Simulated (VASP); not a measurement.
A run of VASP 6.6.1:

File INCAR:

```
PREC     = Accurate       # precision mode
ENCUT    = 520            # plane-wave cutoff, eV
EDIFF    = 1E-6           # SCF threshold, eV
ISMEAR   = 0              # smearing method
SIGMA    = 0.1            # smearing width, eV
LREAL    = False          # projectors in reciprocal space
LASPH    = True           # aspherical terms in the spheres
NELM     = 100            # most SCF steps
ALGO     = Fast           # electronic algorithm
ISIF     = 2              # what is computed and relaxed
LWAVE    = False          # write WAVECAR
LCHARG   = False          # write CHGCAR
LDIPOL   = True         
IDIPOL   = 3            
DIPOL    = 0.5 0.5 0.294
GGA      = PE             # functional
NBANDS   = 12             # bands
```

KPOINTS

```
regular mesh
0
Gamma
  20 16 1
```

POSCAR

```
Cd
1.0
    2.9382361633      0.0000000000      0.0000000000
    0.0000000000      2.9431432246      0.0000000000
    0.0000000000      0.0000000000     23.8000000000
Cd
1
Direct
    0.0000000000      0.0000000000      0.2941176471
```

Potentials or basis: VASP PAW PBE potentials, release 64 (Cd).

The run is started by

```bash
$ cat potpaw_PBE.64/Cd/POTCAR > POTCAR
$ mpirun -np 1 vasp_std > vasp.out
```

Hardware: 1 thread of Intel(R) Xeon(R) Platinum 8488C (Sapphire Rapids), on a shared host.

Q: Estimate the wall time of this run.

A: It took 2.5 min on 1 thread of Intel(R) Xeon(R) Platinum 8488C (Sapphire Rapids) (shared host), peak memory 0.46 GiB. Counts: scf iterations 18, k points 99.
